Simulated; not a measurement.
The elements of this relaxed trial crystal are hidden behind letters.

```
lattice vectors (Å)
  -1.7067    1.7067    3.9515
   1.7067   -1.7067    3.9515
   1.7067    1.7067   -3.9515
fractional positions
X 0.6624 0.6624 0.0000
X 0.3376 0.3376 0.0000
Z 0.0000 0.0000 0.0000
```

Theory: DFT PBE, scalar-relativistic, plane waves, PAW. Plane waves to 420 eV, a 14×14×14 mesh through Γ for the 3-atom cell and 0.10 eV Gaussian smearing; no spin polarisation.

```
Space group                                 : I4/mmm (No. 139)
Conventional cell                           : a = 3.413 Å, c = 7.903 Å
Volume per atom                             : 15.35 Å³
Density                                     : 8.98 g/cm³
Formation energy                            : −0.71 eV/atom
Gap on the 14×14×14 mesh of the 3-atom cell : 0 eV (a metal)
```

Energies are uncorrected and count from the elements' standard states at the same level.

Task: X is a p-block element of period 3 and Z is a d-block element of period 6. Which elements are they?

Result: X = Al, Z = Pt, so the formula is Al2Pt. Density times volume gives a mean mass of 8.98 × 15.35/1.6605 = 83.0 u per atom, and this set has 83.0 u. Around Al lie 1 Al at 2.57 Å, 5 Pt at 2.67–2.73 Å and 4 Al at 2.78 Å; Pt has 10 Al at 2.67–2.73 Å and 4 Pt at 3.41 Å. Other sets within the hints have nearly the same mass, so mass alone doesn't settle it; this one was computed.

Spin–orbit coupling, which can matter for Pt, is left out. Symmetry constrained the relaxation, so the result can be a saddle point. Another cell of the same search, in Fm-3m, lies 172 meV/atom lower, so this cell isn't the stable form at this level.

Timing: 3 of the runs behind this (PBE cell relaxation; inputs of 3 atoms) needed 3.5 to 15 s of wall time each, on one thread of AMD EPYC 9R45 (Zen 5). Launch command: `dft run input.yaml --threads 1 --pin off --max-ram 2560MiB --backend cpu --events-out ev --progress --plain --runs-dir out`. The hosts were shared, and the program was a development build.
